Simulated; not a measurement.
# ZnHgSBr: input and output

The input, for the program (plane waves, PAW):

```yaml
crystal:
  lattice:
    - [8.99945591, 0.02724459, -0.02545141]
    - [4.4719413, -9.08321651, -0.04274329]
    - [0.01303159, -0.01506947, -4.60994537]
  atoms:
    - { symbol: Hg, position: [0.731678, 0.999574, 0.474981] }
    - { symbol: Hg, position: [0.275815, 0.003505, 0.504302] }
    - { symbol: Hg, position: [0.867899, 0.293596, 0.505938] }
    - { symbol: Hg, position: [0.121457, 0.73301, 0.475472] }
    - { symbol: Zn, position: [0.605366, 0.283026, 0.050157] }
    - { symbol: Zn, position: [0.42456, 0.715664, 0.019031] }
    - { symbol: Zn, position: [0.882865, 0.706628, 0.967086] }
    - { symbol: Zn, position: [0.126655, 0.294212, 0.011757] }
    - { symbol: Br, position: [0.769163, 0.497862, 0.012273] }
    - { symbol: Br, position: [0.273789, 0.483721, 0.0026] }
    - { symbol: Br, position: [0.529638, 0.983261, 0.97697] }
    - { symbol: Br, position: [0.98714, 0.004478, 0.005285] }
    - { symbol: S, position: [0.598849, 0.243818, 0.464528] }
    - { symbol: S, position: [0.39293, 0.742133, 0.488408] }
    - { symbol: S, position: [0.860909, 0.752256, 0.502214] }
    - { symbol: S, position: [0.104437, 0.265635, 0.532164] }
kpoints:
  mp_grid: { grid: [3, 2, 4], shift: [0.5, 0.5, 0.0] }
magnetization:
  spin_polarized: false
scf:
  occupations: { method: methfessel_paxton, width: 0.0139 }
  lower_state_search: "off"
  max_iter: 200
hamiltonian:
  pseudopotentials: { kind: paw }
  xc: r2scan
basis:
  ecutwfc: 500
  fft_grid_basis: typed
output:
  forces: true
  stress: true
  eigenvalues: true
  populations: true
  elf: true
  write_potential: true
  volumetric_format: npy
  dos:
    e_range: [-12, 8]
    de: 0.05
    projected: { site_lists: { Br: [Br], Hg: [Hg], S: [S], Zn: [Zn] } }
    method: { smearing: { sigma: 0.1, scheme: gaussian } }
checkpoint:
  read: saved_state
```

Run as

```sh
dft run input.yaml --threads 1 --pin off --max-ram 2560MiB --backend cpu --events-out ev --progress --plain --runs-dir out
```

The saved state is an earlier solution for the same cell, perhaps on another mesh. 

Output (shortened):

```
Pseudopotentials: kind: paw
Pseudopotential: Hg, paw, valence charge 20, recommended cutoff 500 eV (meta_gga), Hg.paw
Pseudopotential: Zn, paw, valence charge 12, recommended cutoff 500 eV (meta_gga), Zn.paw
Pseudopotential: Br, paw, valence charge 7, recommended cutoff 500 eV (meta_gga), Br.paw
Pseudopotential: S, paw, valence charge 6, recommended cutoff 500 eV (meta_gga), S.paw
Functional definition: r2SCAN
  exchange = r2scan_x(k0 = k0, k1 = k1, a1 = a1)
  correlation = r2scan_c
Crystal: 16 atoms, lattice volume = 377.390 Å³
Basis set: ecut = 500 eV, 9595 PW (Γ), exchange–correlation on 288×300×144 points (64 copies of the dense FFT grid, shifted against one another)
Bands: 108, of which v1, the nominal top of the filled ones, is band 90 counted from 1 (89 counted from 0)
Symmetry: 1 space group operations
Space group: P1 (ITA 1), of the structure as read, at distance tolerance 7.2e-5 Å
k-points: 12 of 24 (time reversal used)
Initial density: read from a saved state, or passed on in memory by an earlier SCF of this step, an earlier step, the calling program or the single point that the run made first
Functional: x = r2scan, c = r2scan; τ floored in thin density (d = 2e-4 eV/Å³)
SCF iter   1: F=—  Δρ=8.34e-4  dr2=2.58e-3  dr2_τ=8.08e-4
SCF iter   2: F=—  S|Δr|=    0.00e0  Δρ=4.19e-4  dr2=1.09e-3  dr2_τ=3.73e-5
SCF iter   3: F=—  S|Δr|=    0.00e0  Δρ=2.32e-4  dr2=4.21e-4  dr2_τ=9.84e-6
SCF iter   4: F=—  S|Δr|=    0.00e0  Δρ=1.29e-4  dr2=2.05e-4  dr2_τ=2.22e-6
SCF iter   5: F=—  S|Δr|=    0.00e0  Δρ=6.76e-5  dr2=7.37e-5  dr2_τ=4.06e-7
SCF iter   6: F=—  S|Δr|=    0.00e0  Δρ=4.29e-5  dr2=2.26e-5  dr2_τ=1.84e-7
SCF iter   7: F=—  S|Δr|=    0.00e0  Δρ=2.87e-5  dr2=7.69e-6  dr2_τ=8.26e-8
SCF iter   8: F=—  S|Δr|=    0.00e0  Δρ=1.99e-5  dr2=3.32e-6  dr2_τ=2.69e-8
SCF iter   9: F=—  S|Δr|=    0.00e0  Δρ=1.51e-5  dr2=1.63e-6  dr2_τ=8.12e-9
SCF iter  10: F=—  S|Δr|=    0.00e0  Δρ=8.79e-6  dr2=6.53e-7  dr2_τ=1.46e-8
SCF iter  11: F=—  S|Δr|=    0.00e0  Δρ=4.81e-6  dr2=2.30e-7  dr2_τ=6.29e-9
SCF iter  12: F=-83407.9710 eV  S|Δr|=    0.00e0  Δρ=2.42e-6  dr2=5.42e-8  dr2_τ=8.62e-10
Free energy (F): -83407.9710 eV
Harris-Foulkes:  -83407.9710 eV  (|F-HF|=3.36e-8)
Internal energy: -83407.9705 eV  (E = F + TS)
E sigma→0 (E₀):  -83407.9709 eV
Entropy (-TS):   -0.0005 eV (-0.034 meV/atom)
Fermi energy:    9.2264 eV
Step filling:    the computed levels leave a gap of 0.0061 eV = 0.4 smearing widths at the electron count; against every level under it full and every level over it empty, smearing changes F+E_penalty+E_count by -0.234 meV and its σ→0 estimate by -0.100 meV
--- Stress (GPa, compression-positive) ---
       10.1807       1.5696       0.2367
        1.5696       8.8817      -0.9516
        0.2367      -0.9516      12.8817
  P = ⅓ Tr σ = 10.6480 GPa (106.480 kbar)
--- Löwdin populations: 16 sites ---
  site symbol       q [e]
     0     Hg     18.8978
     1     Hg     19.1405
     2     Hg     18.9719
     3     Hg     19.0071
     4     Zn     11.0768
     5     Zn     11.0890
     6     Zn     11.1469
     7     Zn     11.0909
     8     Br      7.6523
     9     Br      7.6697
    10     Br      7.7189
    11     Br      7.7595
    12      S      6.8314
    13      S      6.8145
    14      S      6.7493
    15      S      6.7676
  spilling = 0.0090 (of n_electrons = 180.0000)
```

Total energies depend on the potentials used, so only differences within one code and one set of settings carry meaning.

Origin: a known structure type with other elements, at an estimated volume, so it need not be a known compound. Caveats: many states at the Fermi level without spin polarisation, so a magnetic state may lie lower; the k mesh is coarse if the cell is a metal; atoms or cell far from equilibrium.

Task: How long did it run, and on what?

Result: Cost: 100 s on 1 thread of Intel(R) Xeon(R) 6975P-C (Granite Rapids), on a shared host, peak memory 1.5 GiB (start from a saved density).
